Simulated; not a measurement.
Theory: DFT PBE, scalar-relativistic, plane waves, PAW. All cells share a 420 eV cutoff and Γ-centred k meshes spaced about 0.3 Å⁻¹ or finer (0.25 for metals, 2π included). No spin polarisation.

Temperature and zero-point effects are left out.

Compare these two cells of Ge2RuW4, each relaxed at this level.

A.

```xyz
7
Lattice="4.3126 0.0000 0.0000 0.0000 4.3126 0.0000 0.0000 0.0000 6.2585" Properties=species:S:1:pos:R:3 pbc="T T T"
Ge    2.1563    0.0000    4.4678
Ge    0.0000    2.1563    1.7907
Ru    2.1563    2.1563    3.1293
W     2.1563    0.0000    1.5788
W     0.0000    2.1563    4.6797
W     2.1563    2.1563    0.0000
W     0.0000    0.0000    0.0000
```

B.

```xyz
7
Lattice="2.1972 1.2685 6.4312 -2.1972 1.2685 6.4312 0.0000 -2.5371 6.4312" Properties=species:S:1:pos:R:3 pbc="T T T"
Ge    0.0000    0.0000    5.5088
Ge    0.0000    0.0000   13.7848
Ru    0.0000    0.0000    0.0000
W     0.0000    0.0000   10.9831
W     0.0000    0.0000    2.7600
W     0.0000    0.0000   16.5336
W     0.0000    0.0000    8.3105
```

Question: Which form is favoured at zero pressure, and by what margin per atom?

Answer: B is lower, by 132 meV/atom. A has space group P-4m2 (No. 115), 16.6 Å³/atom and no gap on its mesh; B has space group R-3m (No. 166), 15.4 Å³/atom and no gap. Counting Ru or W atoms around Ge (for each partner element, those within 1.25 times its shortest distance or 1.15 times the sum of covalent radii, where it is the nearest in units of that sum or under 1.3), A has Ge 12 and B has Ge 11. The denser one is the lower, and pressure would at first widen the difference. Even the lower one lies +0.12 eV/atom against the reference forms of the elements (uncorrected), so neither is stable at this level. In A, Ge is surrounded by 2 Ru at 2.54 Å, 9 W at 2.80–3.06 Å and 1 W at 3.37 Å; Ru has 4 Ge at 2.54 Å, 4 W at 2.66 Å and 2 W at 3.13 Å; around W on a site of symmetry 2mm lie 2 Ru at 2.66 Å, 4 W at 2.67 Å, 5 Ge at 2.89–3.06 Å and 1 Ge at 3.37 Å; 2 more sites not described. In B, Ge has 3 Ru at 2.70 Å, 5 W at 2.71–2.80 Å, 3 W at 3.13 Å and 3 Ge at 3.14 Å; Ru is surrounded by 6 Ge at 2.70 Å, 2 W at 2.76 Å and 6 W at 3.16 Å; W on its first site is surrounded by 4 W at 2.67–2.69 Å, 4 Ge at 2.71–2.80 Å, 3 W at 3.11 Å and 3 Ru at 3.16 Å; 1 more site not described. Both come from trial cells of a structure search.

Spin–orbit coupling, which can matter for W, is left out. Trial moments fell under 0.15 μB along the way in P-4m2 and R-3m; another start might hold them. With atoms moved at random, B came back, yet its phonons dip to 23i cm⁻¹, so its stability is open. Other cells relaxed within their symmetry can be saddle points.

Wall times, where recorded: PBE single point (2 runs, 7 atoms), 37 to 45 s each on one thread; PBE cell relaxation (2 runs, 7 atoms), 3.2 to 4.3 min each on one thread; PBE phonon run, 52 min on 3 threads. They ran on Intel Xeon at 2.7 GHz. Launch command of the longest: `dft run input.yaml --threads 3 --pin off --max-ram 7680MiB --backend cpu --events-out ev --progress --plain --runs-dir out`. This isn't a like-for-like benchmark. The hosts were shared, so the times are rough. The program was a development build.
